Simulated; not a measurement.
# Calculated with an electronic-structure code: ScPd3, settings compared

Launch command:

```bash
dft run input.yaml --threads 1 --pin off --max-ram 2560MiB --backend cpu --events-out ev --progress --plain --runs-dir out
```

Input:

```yaml
crystal:
  lattice:
    - [4.037426, 0.0, 0.0]
    - [0.0, 4.037426, 0.0]
    - [0.0, 0.0, 4.037426]
  atoms:
    - { symbol: Pd, position: [0.0, 0.5, 0.5] }
    - { symbol: Pd, position: [0.5, 0.0, 0.5] }
    - { symbol: Pd, position: [0.5, 0.5, 0.0] }
    - { symbol: Sc, position: [0.0, 0.0, 0.0] }
  symmetry: { tolerance: 0.0003 }
kpoints:
  mp_grid: { grid: [5, 5, 5], shift: [0, 0, 0] }
magnetization:
  spin_polarized: false
scf:
  occupations: { method: fermi_dirac }
hamiltonian:
  pseudopotentials: { kind: paw }
  xc: pbesol
basis:
  ecutwfc: 420
output:
  forces: true
  stress: true
  eigenvalues: true
```

Origin of the cell: a known structure type with other elements, at an estimated volume, so it need not be a known compound.

The smearing width isn't typed, so it takes its default of 0.1 eV.

Output of this run (shortened):

```
Pseudopotentials: kind: paw
Pseudopotential: Pd, paw, valence charge 18, recommended cutoff 420 eV (normal), Pd.paw
Pseudopotential: Sc, paw, valence charge 11, recommended cutoff 420 eV (normal), Sc.paw
Functional definition: PBEsol
  exchange = pbesol_x
  correlation = pbesol_c
Crystal: 4 atoms, lattice volume = 65.813 Å³
Basis set: ecut = 420 eV, 1309 PW (Γ), exchange–correlation on 54×54×54 points (8 copies of the dense FFT grid, shifted against one another)
Bands: 39, of which v1, the nominal top of the filled ones, is band 33 counted from 1 (32 counted from 0)
Symmetry: 48 space group operations
Space group: Pm-3m (ITA 221), of the structure as read, at distance tolerance 1.2e-3 Å
k-points: 10 of 125
[… 4 lines left out …]
Initial density: superposition of atomic densities (neutral atoms: chi_scale 0, normalization atom), corrected by the library's trained network
Functional: x = pbesol(κ = 0.804, μ = 0.123457), c = pbesol(β = 0.046)
SCF iter   1: F=—  HF=-22834.737944 eV  Δρ=1.68e-2  dr2=2.46e-1
SCF iter   2: F=—  HF=-22834.705776 eV  Δρ=5.87e-3  dr2=3.82e-2
SCF iter   3: F=—  HF=-22834.700678 eV  Δρ=1.40e-3  dr2=2.47e-3  defer=1
SCF iter   4: F=—  HF=-22834.700319 eV  Δρ=2.89e-4  dr2=9.23e-5  defer=1
SCF iter   5: F=—  HF=-22834.700323 eV  Δρ=5.50e-5  dr2=1.36e-6  defer=1
SCF iter   6: F=-22834.700323 eV  HF=-22834.700323 eV  Δρ=8.51e-6  dr2=3.59e-8
SCF 1 converged in 6 iterations: F = -22834.700323 eV  dr2 = 3.59e-8
SCF converged after 6 iterations
Free energy (F): -22834.700323 eV
Harris-Foulkes:  -22834.700323 eV  (|F-HF|=5.61e-9)
Internal energy: -22834.610951 eV  (E = F + TS)
E sigma→0 (E₀):  -22834.655637 eV
Entropy (-TS):   -0.089371 eV (-22.343 meV/atom)
Fermi energy:    16.486034 eV
--- Per-component energies (eV) ---
  E_band       = -669.294816
  E_kinetic    = 1801.096719
  E_local      = -6654.932427  (includes V_loc(G=0)·N_el)
  E_nonlocal   = 737.726403
  E_hartree    = 2657.058818
  E_xc         = -607.167280
  E_vxc        = -763.062767  (∫ρ·V_xc dr)
  E_paw        = -11985.711029  (= ΣΔE_a)
  E_vpaw       = -1104.230639  (= ΣTr[D̂ρ^β])
  E_aug_tail   = 0.000546  (compensation charges beyond the density's cutoff)
  E_ewald      = -8783.719298
  E_core_change = 1.036597  (= ΣΔE_core)
  E_smearing   = -0.089371  (= −TS)
  Σ components = -22834.700323   (vs F -22834.700323, Δ=0.00e0)
--- Forces (eV/Å), atoms counted from 1 ---
  atom   1  Pd     0.000000    -0.000000    -0.000000
  atom   2  Pd     0.000000    -0.000000    -0.000000
  atom   3  Pd     0.000000    -0.000000     0.000000
  atom   4  Sc     0.000000     0.000000    -0.000000
  max |Σ_I F_I| component: 0.0 eV/Å
--- Stress (GPa, compression-positive) ---
      -10.398218       0.000000       0.000000
        0.000000     -10.398218       0.000000
        0.000000       0.000000     -10.398218
  P = ⅓ Tr σ = -10.3982 GPa (-103.982 kbar)
```

The same input was run again with these changes:

1. `scf.occupations.width` default → 0.01; `kpoints.mp_grid.grid` [5, 5, 5] → [2, 2, 2]
2. `scf.eigensolver.kind` default → davidson; `basis.ecutrho_ratio` default → 12
3. `scf.n_extra_bands` default → 1; `hamiltonian.hubbard` default → { sites: [{ species: Sc, l: d, u_eff: 6.0 }], double_counting: amf }
4. `scf.mixing` default → { algorithm: anderson, beta: 0.005, ndim: 1 }; `scf.max_iter` default → 50

| run | end | SCF iterations | P (GPa) | max force component (eV/Å) | moment (μB) | ΔE(σ→0) (meV/atom) |
| --- | --- | --- | --- | --- | --- | --- |
| base | converged | 6 | -10.40 | 0.000 | – | 0 |
| 1 | converged | 6 | -8.92 | 0.000 | – | 10.44 |
| 2 | converged | 7 | -10.40 | 0.000 | – | 0.00 |
| 3 | converged | 11 | -10.37 | 0.000 | – | – |
| 4 | converged | 36 | -10.40 | 0.000 | – | 0.00 |

Energies are compared only where functional, datasets, charge and starting cell are the same.

Not properties of the system: run 1 (too coarse or loose: `kpoints.mp_grid.grid` = [2, 2, 2]).

Caveats of the base run: no moments, though an odd count or open d shells may carry them; the k mesh is coarse if the cell is a metal.

Time of the base run: 1.8 s on 1 thread of Intel(R) Xeon(R) Platinum 8259CL CPU @ 2.50GHz (Skylake/Cascade Lake), with other jobs on the host, peak memory 0.38 GiB, from the program's own first density.
